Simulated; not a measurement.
# Rb2O: the cell at several levels of theory

The task here is to estimate one member of a computed series from the others.

The runs shown are made with an electronic-structure code. PAW datasets, plane waves, zero pressure. Calculated at 0 K for a non-magnetic cell.

### The system as given

This is the cell as the run starts from it, not yet at rest; its lengths are not the crystal's.

The symmetry is Fm-3m (No. 225, cubic); a = 6.303 Å in the conventional setting, 20.86 Å³ an atom. Around O lie 8 Rb at 2.73 Å; around Rb lie 4 O at 2.73 Å.

Coordinates:

```cif
data_structure
_symmetry_space_group_name_H-M 'Fm-3m'
_symmetry_Int_Tables_number 225
_cell_length_a 6.3027
_cell_length_b 6.3027
_cell_length_c 6.3027
_cell_angle_alpha 90.000
_cell_angle_beta 90.000
_cell_angle_gamma 90.000
_cell_volume 250.37
loop_
_atom_site_label
_atom_site_type_symbol
_atom_site_symmetry_multiplicity
_atom_site_Wyckoff_symbol
_atom_site_fract_x
_atom_site_fract_y
_atom_site_fract_z
_atom_site_occupancy
O1 O 4 a 0.00000 0.00000 0.00000 1
Rb1 Rb 8 c 0.25000 0.75000 0.75000 1
```

The first run:

File input.yaml:

```yaml
crystal:
  lattice:
    - [0.0, 3.1513717589, 3.1513717589]
    - [3.1513717589, 0.0, 3.1513717589]
    - [3.1513717589, 3.1513717589, 0.0]
  atoms:
    - { symbol: O, position: [0.0, 0.0, 0.0] }
    - { symbol: Rb, position: [0.25, 0.25, 0.25] }
    - { symbol: Rb, position: [0.75, 0.75, 0.75] }
kpoints:
  mp_grid: { grid: [6, 6, 6] }
hamiltonian:
  xc: pbe
scf:
  occupations: { method: fermi_dirac, width: 0.02 }
relax:
  f_tol: 0.005
  cell: {}
```

Steps of the session up to this table: PBE: cell and atoms; Relaxing with r2SCAN; Relaxation with PBEsol; LDA: cell and atoms; Relaxing with HSE06.

One of the session's tables, all rows but one given; the rest of the session is left out.

| level | a (Å) | volume (Å³/atom) |
| --- | --- | --- |
| PBE | 6.868 | 26.994 |
| r2SCAN | 6.749 | 25.621 |
| PBEsol | 6.690 | 24.950 |
| LDA | ? | ? |
| HSE06 | 6.775 | 25.920 |

Q: Estimate the row for LDA from the others.

As computed: a (Å): 6.535; volume (Å³/atom): 23.256. In the column «a (Å)» it is the lowest.

LDA gives the smallest cell and PBE the largest; they differ by 16.1 % in volume, a mean of 5.1 % in length. The meshes differ: PBE 6×6×6, r2SCAN 6×6×6, PBEsol 6×6×6, LDA 6×6×6, HSE06 4×4×4.

Wall times with 3 atoms in the input: LDA relaxation, 7 s; PBEsol relaxation, 7.7 s; PBE relaxation, 9.9 s; r2SCAN relaxation, 11 s; HSE06 relaxation, 45 s. They ran on 2 threads (processor not recorded). Each time covers all that its run computed. The program was a development build.
